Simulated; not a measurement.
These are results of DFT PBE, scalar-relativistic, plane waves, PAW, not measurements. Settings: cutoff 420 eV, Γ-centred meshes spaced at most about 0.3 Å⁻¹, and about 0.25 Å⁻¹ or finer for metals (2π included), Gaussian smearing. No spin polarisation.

Each guess is relaxed in cell and atoms at zero pressure, on a coarse mesh first where it starts far from rest and then on a converged one. The steps can't lower the symmetry of the start, but it can rise. Energies are static (0 K, no zero-point motion).

Two unrelaxed guesses for BSe:

Guess 1.

```
B Se
1.0
     3.62764    0.00000    0.00000
     0.00000    3.62764    0.00000
     0.00000    0.00000    5.31992
B Se
2 2
Direct
  0.50000 0.50000 0.00000
  0.00000 0.00000 0.00000
  0.50000 0.00000 0.23210
  0.00000 0.50000 0.76790
```

Guess 2.

```
B Se
1.0
     0.00000    3.53273    3.53273
     3.53273    0.00000    3.53273
     3.53273    3.53273    0.00000
B Se
2 2
Cartesian
  5.2991 5.2991 5.2991
  3.5327 3.5327 3.5327
  0.0000 0.0000 0.0000
  1.7664 1.7664 1.7664
```

Question: Which guess leads to the lower structure, and by how much?

Answer: Guess 1 ends lower, by 1.22 eV/atom. Guess 1: P4/nmm at 17.5 Å³/atom → P4/nmm (anti-litharge type) at 21.9 Å³/atom; Guess 2: Fd-3m at 22.0 Å³/atom → Fd-3m at 14.3 Å³/atom. Counting Se atoms around B (those within 1.25 times the shortest such distance or 1.15 times the sum of covalent radii; a plus sign parts nearer from farther groups; the shortest distance is added where it is long for a bond), the end of guess 1 has B 4 and the end of guess 2 has B 4+6 from 2.6 Å. End of guess 1. Conventional cell: a = 3.882 Å, c = 5.812 Å. B has 4 Se at 2.18 Å and 4 B at 2.75 Å; around Se lie 4 B at 2.18 Å. End of guess 2. Conventional cell: a = 6.113 Å. B has 4 B at 2.65 Å, 4 Se at 2.65 Å and 6 Se at 3.06 Å; around Se lie 4 B at 2.65 Å, 4 Se at 2.65 Å and 6 B at 3.06 Å.

Ends held by symmetry can be saddle points. Neither end is the lowest form computed: that has space group P6_3mc (No. 186) and lies 6 meV/atom below the better end. Even the lowest of the cells shown lies +0.70 eV/atom against the elements. Weakly bound directions are ill-defined at this level, which has no dispersion term (P4/nmm), and this can change margins and order among such cells. Some structure types and database cells were kept out of the candidates from the start, so a known form may be missing.
